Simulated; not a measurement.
Theory: DFT PBE, scalar-relativistic, plane waves, PAW. Settings: cutoff 420 eV, Γ-centred meshes spaced at most about 0.3 Å⁻¹, and about 0.25 Å⁻¹ or finer for metals (2π included), Gaussian smearing. No spin polarisation.

Each guess is relaxed in cell and atoms at zero pressure, on a coarse mesh first where it starts far from rest and then on a converged one. The steps can't lower the symmetry of the start, but it can rise. Energies are static (0 K, no zero-point motion).

Two unrelaxed guesses for ZnH4O3:

Guess 1.

Space group P-43m (No. 215). a = 4.334 Å, b = 4.334 Å, c = 4.334 Å, α = 90.00°, β = 90.00°, γ = 90.00°
```tsv
atom	site	symmetry	x	y	z
Zn	1a	-43m	0.0000	0.0000	0.0000
H	4e	.3m	0.2426	0.2426	0.2426
O	3d	-42.m	0.5000	0.0000	0.0000
```

Guess 2.

Space group P-43m (No. 215). a = 4.420 Å, b = 4.420 Å, c = 4.420 Å, α = 90.00°, β = 90.00°, γ = 90.00°
| atom | site | symmetry | x | y | z |
| --- | --- | --- | --- | --- | --- |
| Zn | 1a | -43m | 0.0000 | 0.0000 | 0.0000 |
| H | 4e | .3m | 0.2607 | 0.2607 | 0.2607 |
| O | 3c | -42.m | 0.5000 | 0.5000 | 0.0000 |

Problem. Where do they end, and which end is lower?

Solution. Guess 2 ends lower, by 0.34 eV/atom. Guess 1: P-43m at 10.2 Å³/atom → P-43m at 8.1 Å³/atom; Guess 2: P-43m at 10.8 Å³/atom → P-43m at 5.7 Å³/atom. Counting H or O atoms around Zn (for each partner element, those within 1.25 times its shortest distance or 1.15 times the sum of covalent radii, where it is the nearest in units of that sum or under 1.3), the end of guess 1 has Zn 10 and the end of guess 2 has Zn 4. End of guess 1. Conventional cell: a = 4.020 Å. Around Zn lie 4 H at 1.69 Å and 6 O at 2.01 Å; H has 1 Zn at 1.69 Å and 3 O at 1.72 Å; O is surrounded by 4 H at 1.72 Å and 2 Zn at 2.01 Å. End of guess 2. Conventional cell: a = 3.580 Å. Zn is surrounded by 4 H at 2.00 Å; H has 3 O at 1.46 Å, 3 H at 1.80 Å and 1 Zn at 2.00 Å; around O lie 4 H at 1.46 Å.

Ends held by symmetry can be saddle points. With hydrogen, zero-point motion can shift such differences by 10 meV/atom or more.
